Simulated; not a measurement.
A generator proposed this cell of BiSeS₃.

```
Bi Se S
1.0
     4.84634    0.00000    0.00000
     0.00000    4.84634    0.00000
     0.00000    0.00000    4.84634
Bi Se S
1 1 3
Cartesian
  2.4232 2.4232 2.4232
  0.0000 0.0000 0.0000
  2.4232 2.4232 0.0000
  0.0000 2.4232 2.4232
  2.4232 0.0000 2.4232
```

Method: DFT PBE, scalar-relativistic, plane waves, PAW. Cutoff 420 eV; k points 4×4×4 on the computed 5-atom cell (Γ-centred); Gaussian smearing, width 0.10 eV; no spin polarisation.

Energies over the elements count from the elements' standard structures at the same level, with no fitted energy shifts.

**Question.** How far from equilibrium is it?

**Answer.** The pressure is 14.5 GPa (it wants to expand), the largest force is 0.00 eV/Å (symmetry fixes the atoms), and the energy is +1.12 eV/atom against the elements. The shortest distance is 2.42 Å.

**Question.** How much does it gain on relaxing, and where does it end?

**Answer.** Relaxing gains about 0.18 eV/atom (the start's value is from the coarse mesh, so the gain is rough) in 8 ionic steps and ends at +0.94 eV/atom on the finer mesh. The symmetry stays Pm-3m (No. 221). The end has the cubic perovskite type. The volume per atom grows by 23.6 %, from 22.8 to 28.1 Å³. The shortest distance goes from 2.42 Å (Bi–S) to 2.60 Å (Bi–S). Conventional cell: a = 5.201 Å. Around Bi lie 6 S at 2.60 Å; around Se lie 12 S at 3.68 Å (long contacts); S has 2 Bi at 2.60 Å, 4 Se at 3.68 Å and 8 S at 3.68 Å.

The last run used an 8×8×8 mesh for its 5-atom cell and Gaussian smearing of 0.10 eV. Spin–orbit coupling, which can matter for Bi, is left out. An odd number of electrons in the primitive cell allows no gap without spin; a larger cell or a magnetic state could open one. The cell is a metal run without spin; a magnetic state may lie lower. The reference forms of S and Se are held partly by dispersion forces, which this level lacks. The relaxation can't lower the symmetry of the start. Symmetry constrained the relaxation, so the result can be a saddle point.

Wall-clock times with 5 atoms in the input, where recorded: PBE single point, 4.8 s; PBE cell relaxation (2 runs), 28 to 55 s each. They ran on one thread of Arm Neoverse N1. Launch command: `dft run input.yaml --threads 1 --pin off --max-ram 2048MiB --backend cpu --events-out ev --progress --plain --runs-dir out`. The times give a sense of scale, and aren't a controlled comparison. The hosts were shared, so the times are rough. The program was a development build.
